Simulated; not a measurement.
# SbH₆N₂F₅: Sb-121 nuclear quadrupole resonance

Cell: a measured structure from the Crystallography Open Database (COD), its atoms then relaxed with PBE in this cell.

Space group Pnma (No. 62); a = 5.6490, b = 12.8800, c = 7.0390 Å.

| site | Wyckoff | site symmetry | x | y | z |
| --- | --- | --- | --- | --- | --- |
| Sb | 4c | .m. | 0.0894 | 0.2500 | 0.9791 |
| H5 | 8d | 1 | 0.2543 | 0.9867 | 0.5168 |
| H13 | 8d | 1 | 0.0988 | 0.0916 | 0.5881 |
| H21 | 8d | 1 | 0.1020 | 0.0624 | 0.3462 |
| N | 8d | 1 | 0.1027 | 0.0323 | 0.4873 |
| F37 | 4c | .m. | 0.4046 | 0.2500 | 0.0991 |
| F41 | 8d | 1 | 0.2425 | 0.3513 | 0.7860 |
| F49 | 8d | 1 | 0.0706 | 0.0901 | 0.1296 |

One atom of each set is listed.

Level of theory: DFT, r2SCAN, plane waves and PAW, scalar-relativistic, 500 eV cutoff, Γ-centred 4×2×3 k-points, Fermi–Dirac smearing 0.02 eV.

Sb-121: I = 5/2, Q = -543.0 mb (year-2017 value). Static lattice, zero field.

Question: The simulated lines lie at 61.1, 121.5 MHz. What are |C_Q|, η and |V_zz| at Sb?

Answer: For I = 5/2 and η = 0 the lines are 3|C_Q|/20 and twice that; η pulls their ratio below 2. Here |C_Q| = 405 MHz, η = 0.07 and |V_zz| = 30.9 × 10²¹ V/m². The calculation gives V_zz negative; the lines don't show the sign. The site has 3 F at 1.97–2.07 Å; also 2 F at 2.32 Å.

The largest force is 0.6 eV/Å, so the atoms aren't at the calculated equilibrium and relaxing them would move these values. Without spin–orbit coupling (the program notes it for Sb) the gradients can shift by some per cent, and by up to a factor of two, as the program warns. With these PAW files V_zz is typically within 2 to 3 % of all-electron values, but misses above 10 % occur on Sb. The entry's hydrogen positions were far off; the other atoms hardly move on relaxation.

The run behind this (56 atoms in its input) took 4.1 min of wall time on one thread of Arm Neoverse V2. Launch command: `dft run input.yaml --threads 1 --pin off --max-ram 3072MiB --backend cpu --events-out ev --progress --plain --runs-dir out`. The host was shared, and the program was a development build.
